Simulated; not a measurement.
All numbers below come from DFT PBE, scalar-relativistic, plane waves, PAW. Each cell gets a short relaxation within its symmetry: 420 eV, a coarse mesh through Γ, smearing of 0.2 eV, at most 16 steps to 0.08 eV/Å and 0.8 GPa. No spin polarisation. Energies are free energies per atom, good to about 0.1 eV/atom between metallic cells, end volumes are rough, and groups of ends are read at 0.1 Å.

Two trial cells of Sb3S5, not yet relaxed:

A.

```cif
data_structure
_symmetry_space_group_name_H-M 'P-3m1'
_symmetry_Int_Tables_number 164
_cell_length_a 3.8600
_cell_length_b 3.8600
_cell_length_c 15.4000
_cell_angle_alpha 90.000
_cell_angle_beta 90.000
_cell_angle_gamma 120.000
_cell_volume 198.71
loop_
_atom_site_label
_atom_site_type_symbol
_atom_site_symmetry_multiplicity
_atom_site_Wyckoff_symbol
_atom_site_fract_x
_atom_site_fract_y
_atom_site_fract_z
_atom_site_occupancy
Sb1 Sb 1 b 0.00000 0.00000 0.50000 1
Sb2 Sb 2 d 0.33333 0.66667 0.11000 1
S1 S 2 d 0.66667 0.33333 0.60000 1
S2 S 2 d 0.66667 0.33333 0.20300 1
S3 S 1 a 0.00000 0.00000 0.00000 1
```

B.

```cif
data_structure
_symmetry_space_group_name_H-M 'I4/mcm'
_symmetry_Int_Tables_number 140
_cell_length_a 7.7000
_cell_length_b 7.7000
_cell_length_c 13.4000
_cell_angle_alpha 90.000
_cell_angle_beta 90.000
_cell_angle_gamma 90.000
_cell_volume 794.49
loop_
_atom_site_label
_atom_site_type_symbol
_atom_site_symmetry_multiplicity
_atom_site_Wyckoff_symbol
_atom_site_fract_x
_atom_site_fract_y
_atom_site_fract_z
_atom_site_occupancy
Sb1 Sb 8 h 0.83650 0.33650 0.00000 1
Sb2 Sb 4 a 0.50000 0.50000 0.25000 1
S1 S 16 l 0.65500 0.15500 0.13700 1
S2 S 4 c 0.50000 0.50000 0.00000 1
```

Question: Does the order of the two change on relaxation?

Answer: As given, A is lower by 0.26 eV/atom. Relaxed, A is lower by 0.16 eV/atom, so the order holds. A goes from P-3m1 at 24.8 Å³/atom to P-3m1 at 26.1 Å³/atom and gains 0.02 eV/atom. B goes from I4/mcm at 24.8 Å³/atom to I4/mcm at 21.4 Å³/atom and gains 0.13 eV/atom. The closest pair in A goes from Sb–S at 2.65 Å to Sb–S at 2.67 Å. The closest pair in B goes from Sb–S at 2.70 Å to Sb–S at 2.55 Å. At the end: counting S atoms around Sb (those within 1.25 times the shortest such distance or 1.15 times the sum of covalent radii; a plus sign parts nearer from farther groups; the shortest distance is added where it is long for a bond; a slash parts the counts of unlike sites), A has Sb 6 and B has Sb 4+4/10 from 3.0 Å.

No dispersion correction is applied, so the spacing and binding between layers, chains or molecules are poorly described (P-3m1), and this can change margins and order among such cells. Spin–orbit coupling, which can matter for Sb, is left out.

Run times: of two of the runs behind this (PBE cell relaxation; inputs of 8 to 16 atoms), the shorter took 40 s of wall time and the longer 3.1 min, on one thread of Intel Xeon at 2.5 GHz (Skylake/Cascade Lake). Launch command: `dft run input.yaml --threads 1 --pin off --max-ram 2560MiB --backend cpu --events-out ev --progress --plain --runs-dir out`. The hosts were shared, and the program was a development build.
